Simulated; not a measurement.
Al2GaSb3 as one 6-atom ordering (Imm2) on the zincblende lattice: a single-point calculation in a PAW code (r2SCAN). The geometry is the r2SCAN minimum.

```yaml
crystal:
  lattice:
    - [-2.1813106459, 6.537663205, 3.0788242448]
    - [2.1813106459, -6.537663205, 3.0788242448]
    - [2.1813106459, 6.537663205, -3.0788242448]
  atoms:
    - { symbol: Al, position: [0.6662171378, 0.9997544694, 0.6664626684] }
    - { symbol: Sb, position: [0.4152853959, 0.2492321146, 0.1660532812] }
    - { symbol: Al, position: [0.333291801, -0.0002455306, 0.3335373316] }
    - { symbol: Sb, position: [0.0831788334, 0.2492321146, 0.8339467188] }
    - { symbol: Ga, position: [9.81164e-05, 9.81164e-05, 0.0] }
    - { symbol: Sb, position: [0.7519287155, 0.2519287155, 0.5] }
kpoints:
  mp_grid: { grid: [8, 8, 8] }
  band_path:
    path:
      - [0.0, 0.0, 0.0]
      - [0.5, -0.5, 0.5]
      - [0.2778310736, -0.2778310736, 0.7221689264]
      - [-0.2778310736, 0.2778310736, 0.2778310736]
      - [0.3054452974, 0.3054452974, -0.3054452974]
      - [0.6945547026, -0.3054452974, 0.3054452974]
      - [0.0, 0.5, 0.0]
      - [0.25, 0.25, 0.25]
      - [0.5, 0.0, 0.0]
      - [0.328125, 0.328125, -0.328125]
    npoints: 1
hamiltonian:
  xc: r2scan
scf:
  occupations: { method: fixed }
  n_extra_bands: 5
output:
  forces: true
  stress: true
  eigenvalues: true
  write_density: true
  write_potential: true
  elf: true
  volumetric_format: npy
```

The output follows, shortened, with numbered blanks.
```
scf.n_extra_bands = 5 over 32 filled bands (N_el = 64.0): the run solves 37 bands
Functional definition: r2SCAN
Crystal: 6 atoms, lattice volume = 175.624 Å³
[1]
Symmetry: 4 space group operations
Space group: Imm2 (ITA 44)
k-points: 95 of 512 (time reversal used)
SCF 1 converged in 7 iterations: F = -24369.996996 eV  dr2 = 2.06e-8
SCF converged after 7 iterations
Free energy (F): -24369.996996 eV
[2]
--- Per-component energies (eV) ---
  E_band       = -728.382966
  E_kinetic    = 779.232154
  E_local      = -8228.195159
  E_nonlocal   = 1539.033876
  E_hartree    = 3771.824674
  E_xc         = -515.643000
  E_vxc        = -426.540945
  E_paw        = -16760.938721
  E_vpaw       = -1961.605602
  E_vtau       = 26.044438
  E_ewald      = -4956.055601
  E_core_change = 0.744825
--- Forces (eV/Å), atoms counted from 1 ---
  atom   1  Al      0.00000      0.00064      0.00195
  atom   2  Sb      0.00000      0.00068    -0.00157
  atom   3  Al      0.00000    -0.00064      0.00195
  atom   4  Sb      0.00000    -0.00068    -0.00157
  atom   5  Ga      0.00000      0.00000      0.00152
  atom   6  Sb      0.00000      0.00000    -0.00229
--- Stress (GPa, compression-positive) ---
[3]
--- Band table (eV; the first three rows and the last of 95) ---
[4]
```

The rows of the band table are 0: (0, 0, 0) = Γ, 1: (0, 0, 1/8), 2: (0, 0, 1/4), 94: (-1/2, -1/2, -1/2) = X.

**Question.** Give the withheld lines. They hold the Fermi energy and the band table, the stress, cutoff and plane waves at Γ.

**Answer.**
```
[1]
Basis set: ecut = 500 eV, 4427 PW (Γ), FFT grids on a1+a2, a2, a2+a3
[2]
Fermi energy:    6.370496 eV
[3]
       -0.051011       0.000000       0.000000
        0.000000       0.010571       0.000000
        0.000000       0.000000       0.030096
  P = ⅓ Tr σ = -0.0034 GPa (-0.034 kbar)
[4]
  k-point 0: bands = […, 2.8555, 4.6020, 4.6229, 6.3600, 6.3681, 6.3705, 7.7438, 8.5236, 8.6254, 9.6222, …]
  k-point 1: bands = […, 2.9869, 4.0218, 4.3082, 5.2231, 5.9803, 6.2063, 8.5348, 9.2908, 9.5262, 9.5663, …]
  k-point 2: bands = […, 3.3284, 3.4580, 3.7027, 3.8848, 5.1344, 5.7919, 8.9230, 9.4629, 9.6311, 9.8334, …]
  k-point 94: bands = […, 3.9747, 3.9870, 4.4756, 4.5407, 5.8471, 5.9387, 7.8073, 7.8768, 8.9607, 9.3172, …]
```
Only the leading digits can be foreseen; the rest is this run's record.

The r2SCAN gap is indirect, 1.07 eV (Γ to G₀–X (0.12 of the way from G₀)), below the direct gap of 1.37 eV at Γ. Edges are sought over the mesh and the listed points. The mean stress is close to zero (0.00 GPa).

Command: `dft run input.yaml --threads 4 --pin off --max-ram 6451MiB --backend cpu --events-out ev --progress --plain --runs-dir out`.

**Question.** What wall time did it need on 4 threads of Arm Neoverse V1 (shared host), load about 0.3 per core, and what peak of host memory did it reach?

**Answer.** About 39 s, with a peak of 1.1 GiB.

All values are calculated for a non-magnetic cell, which may be hypothetical.

No spin-orbit coupling is included; it can move band edges with weight on the heavy atoms by tenths of an eV.
